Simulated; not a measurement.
Level of theory: DFT PBE, scalar-relativistic, plane waves, PAW. Cutoff 420 eV, Γ-centred meshes of about 0.25 Å⁻¹ or finer for metals and 0.3 Å⁻¹ for insulators (2π included), Gaussian smearing. Collinear spin where magnetic atoms keep a moment.

These are static total energies at zero pressure.

Compare these two cells of Cs2Ca2Y3N2, each relaxed at this level.

A. (ferromagnetic moments up to 0.5 μB)

```
CELL_PARAMETERS angstrom
3.67034 0.00000 0.00000
-1.83517 3.17861 0.00000
0.00000 0.00000 24.12355
ATOMIC_POSITIONS crystal
Cs 0.33333 0.66667 0.65359
Cs 0.66667 0.33333 0.34641
Ca 0.33333 0.66667 0.93000
Ca 0.66667 0.33333 0.07000
Y 0.33333 0.66667 0.17896
Y 0.66667 0.33333 0.82104
Y 0.00000 0.00000 0.50000
N 0.00000 0.00000 0.13680
N 0.00000 0.00000 0.86320
```

B. (no moments)

```
CELL_PARAMETERS angstrom
7.23066 0.00000 0.00000
-3.61533 6.26194 0.00000
0.00000 0.00000 8.03916
ATOMIC_POSITIONS crystal
Cs 0.33333 0.66667 0.57805
Cs 0.66667 0.33333 0.57805
Ca 0.00000 0.00000 0.86008
Ca 0.00000 0.00000 0.30334
Y 0.50000 0.00000 0.05352
Y 0.00000 0.50000 0.05352
Y 0.50000 0.50000 0.05352
N 0.33333 0.66667 0.96436
N 0.66667 0.33333 0.96436
```

Question: Which form is favoured at zero pressure, and by what margin per atom?

Answer: A is lower, by 20 meV/atom. A has space group P-3m1 (No. 164), 31.3 Å³/atom and no gap on its mesh; B has space group P6mm (No. 183), 40.4 Å³/atom and no gap. Counting Ca, Cs or Y atoms around N (for each partner element, those within 1.25 times its shortest distance or 1.15 times the sum of covalent radii, where it is the nearest in units of that sum or under 1.3; a plus sign parts groups by distance over the sum of covalent radii), A has N 3+3 and B has N 3+1. Their magnetic states differ too, which can make part of the margin. The denser one is the lower, and pressure would at first widen the difference. Both come from trial cells of a structure search, whose lowest cell (P-3m1, 31.5 Å³/atom) lies 144 meV/atom below the lower of the two.

For metals, differences of a few meV/atom aren't resolved. The magnetic state reached may not be the lowest. Trial moments fell under 0.15 μB along the way in P6mm; another start might hold them. Cells relaxed within their symmetry can be saddle points. Some types were kept out of the candidates beforehand, so the set may lack a known form.

Wall time of the runs with 9 atoms in the input, where recorded: PBE single point (2 runs), 69 to 75 s each; PBE cell relaxation (3 runs), 3.6 to 26 min each. They ran on one thread of Intel Xeon at 2.7 GHz. Launch command: `dft run input.yaml --threads 1 --pin off --max-ram 2560MiB --backend cpu --events-out ev --progress --plain --runs-dir out`. This isn't a like-for-like benchmark. The hosts were shared, and the program was a development build.
